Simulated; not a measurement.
All numbers below come from an electronic-structure code, DFT PBE, scalar-relativistic, plane waves, PAW. All cells share a 420 eV cutoff and Γ-centred k meshes spaced at most about 0.3 Å⁻¹ (about 0.25 or finer for metals, 2π included). No spin polarisation.

These are static total energies at zero pressure.

Compare these two cells of Be3AgRh4, each relaxed at this level.

A. Space group P-3m1 (No. 164), trigonal, a = 2.760 Å, c = 15.075 Å. Be on a site of symmetry -3m has 6 Rh at 2.34 Å and 6 Be at 2.76 Å; around Be on a site of symmetry 3m lie 6 Rh at 2.31–2.36 Å and 6 Be at 2.76 Å; around Ag lie 6 Ag at 2.76 Å and 6 Rh at 2.89 Å; Rh on its first site has 3 Be at 2.31 Å, 6 Rh at 2.76 Å and 3 Ag at 2.89 Å; around Rh on its second site lie 6 Be at 2.34–2.36 Å and 6 Rh at 2.76 Å.

B. Space group P-6m2 (No. 187), hexagonal, a = 2.754 Å, c = 15.134 Å. Be on a site of symmetry -6m2 has 6 Rh at 2.34 Å and 6 Be at 2.75 Å; Be on a site of symmetry 3m has 6 Rh at 2.30–2.36 Å and 6 Be at 2.75 Å; Ag has 6 Ag at 2.75 Å and 6 Rh at 2.91 Å; Rh on its first site is surrounded by 3 Be at 2.30 Å, 6 Rh at 2.75 Å and 3 Ag at 2.91 Å; around Rh on its second site lie 6 Be at 2.34–2.36 Å and 6 Rh at 2.75 Å.

Question: Which form is favoured at zero pressure, and by what margin per atom?

Answer: B is lower, by 19 meV/atom. A has space group P-3m1 (No. 164), 12.4 Å³/atom and no gap on its mesh; B has space group P-6m2 (No. 187), 12.4 Å³/atom and no gap. Both come from invented guesses.

For metals, differences of a few meV/atom aren't resolved. Cells relaxed within their symmetry can be saddle points.
